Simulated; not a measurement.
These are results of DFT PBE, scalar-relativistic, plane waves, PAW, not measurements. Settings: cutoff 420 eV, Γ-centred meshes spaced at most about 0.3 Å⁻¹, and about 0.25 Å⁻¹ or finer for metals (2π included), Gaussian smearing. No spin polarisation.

Each guess is relaxed in cell and atoms at zero pressure, on a coarse mesh first where it starts far from rest and then on a converged one. The steps can't lower the symmetry of the start, but it can rise. Energies are static (0 K, no zero-point motion).

Two unrelaxed guesses for BP4:

Guess 1.

```
CELL_PARAMETERS angstrom
3.04552 0.00000 0.00000
-1.52276 2.63750 0.00000
0.00000 0.00000 9.79281
ATOMIC_POSITIONS crystal
B 0.00000 0.00000 0.00000
P 0.33333 0.66667 0.86586
P 0.33333 0.66667 0.37680
P 0.66667 0.33333 0.13414
P 0.66667 0.33333 0.62320
```

Guess 2.

```
CELL_PARAMETERS angstrom
4.20420 0.00000 0.00000
-2.10210 3.64095 0.00000
0.00000 0.00000 6.24292
ATOMIC_POSITIONS crystal
B 0.00000 0.00000 0.50000
P 0.33333 0.66667 0.15635
P 0.66667 0.33333 0.84365
P 0.33333 0.66667 0.78032
P 0.66667 0.33333 0.21968
```

Task: Where do they end, and which end is lower?

Result: Guess 1 ends lower, by 0.43 eV/atom. Guess 1: P-3m1 at 15.7 Å³/atom → P-3m1 at 13.7 Å³/atom; Guess 2: P-3m1 at 19.1 Å³/atom → P6/mmm at 14.6 Å³/atom. Counting P atoms around B (those within 1.25 times the shortest such distance or 1.15 times the sum of covalent radii, 1.27 where that leaves under three; the shortest distance is added where it exceeds 1.18 times the sum of covalent radii), the end of guess 1 has B 6 and the end of guess 2 has B 12 from 2.6 Å. The end of guess 1 and the end of guess 2 both hold P–P nets. End of guess 1. Conventional cell: a = 3.190 Å, c = 7.783 Å. B has 6 P at 2.15 Å; P on its first site is surrounded by 3 B at 2.15 Å; P on its second site has 3 P at 2.29 Å. End of guess 2. Conventional cell: a = 4.133 Å, c = 4.947 Å. Around B lie 12 P at 2.65 Å; P has 4 P at 2.28–2.39 Å, 3 B at 2.65 Å and 1 P at 2.66 Å.

Ends held by symmetry can be saddle points. Neither end is the lowest form computed: that has space group P-6m2 (No. 187) and lies 21 meV/atom below the better end. Even the lowest of the cells shown lies +0.43 eV/atom against the elements. Weakly bound directions are ill-defined at this level, which has no dispersion term (P-3m1), and this can change margins and order among such cells. In P-3m1, P6/mmm an odd number of electrons in the primitive cell allows no gap without spin; a larger cell or a magnetic state could open one. Some structure types and database cells were kept out of the candidates from the start, so a known form may be missing.
